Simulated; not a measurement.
Structure: CdF2 as a 1T monolayer, at its r2SCAN minimum. The sheet's in-plane cell has a = 3.504 Å, b = 3.504 Å (γ = 120.0°), and its outermost atoms lie 1.96 Å apart along the normal. Around Cd lie 6 F at 2.25 Å; around F lie 3 Cd at 2.25 Å.

```yaml
crystal:
  lattice:
    - [3.50418, 0.00000, 0.00000]
    - [-1.75209, 3.03471, 0.00000]
    - [0.00000, 0.00000, 28.25484]
  atoms:
    - { symbol: Cd, position: [0.00000, 0.00000, 0.31853] }
    - { symbol: F, position: [0.33333, 0.66667, 0.35316] }
    - { symbol: F, position: [0.66667, 0.33333, 0.28389] }
```
Periodic in the plane only; c spans the vacuum.

The questions ask for values computed with an electronic-structure code on this geometry. Values at 0 K without nuclear motion; no magnetic order is allowed, and the phase may be a hypothetical one.

Given (12×12×1 mesh): With PBE the gap is 3.94 eV and direct, at Γ.

Task: Estimate the gap with PBE+SOC on 12×12×1.

Result: The PBE+SOC gap is direct at Γ: 3.89 eV. The gap differs by -0.05 eV from PBE's.

Task: Estimate the gap with r2SCAN on 12×12×1.

Result: r2SCAN gives a direct gap of 4.64 eV at Γ. The gap differs by +0.70 eV from PBE's.

Task: How does the gap change from PBE to HSE06 (6×6×1)?

Result: HSE06 gives a direct gap of 6.00 eV at Γ. The gap differs by +2.06 eV from PBE's.

Task: What does r2SCAN0 give for the gap (6×6×1 mesh)?

Result: r2SCAN0 gives a direct gap of 7.25 eV at Γ. The gap differs by +3.31 eV from PBE's.

Task: What do these levels agree on?

Result: r2SCAN covers 34 % of the step from PBE to HSE06. Spin-orbit coupling moves the least or the direct gap by up to 0.05 eV, so it can be left out where a tenth of an eV counts. All these functionals give a gap of the same kind, direct.

Only the levels marked +SOC include spin-orbit coupling.

The meshes of the hybrids are coarse, so their gaps aren't converged to the digits shown.

Set aside, since their points miss a band edge that the other levels read or their mesh is too coarse: Hartree-Fock.

Cost: 10 timed runs behind this (inputs of 3 atoms) took 4.2 to 35 s of wall time each (median 18 s), on 2 threads of AMD EPYC 7R13 (Zen 3), plus one NVIDIA H100 GPU for 7 of the runs. Among them: PBE band structure, 5 s on 2 threads; r2SCAN single point, 9.3 s on 2 threads; r2SCAN relaxation, 11 s on one NVIDIA H100 GPU, with 2 threads; PBE relaxation, 23 s on one NVIDIA H100 GPU, with 2 threads; HSE06 single point, 26 s on one NVIDIA H100 GPU, with 2 threads; r2SCAN0 single point, 31 s on one NVIDIA H100 GPU, with 2 threads. This isn't a like-for-like benchmark. The hosts were shared, so the times are rough. The program was a development build.
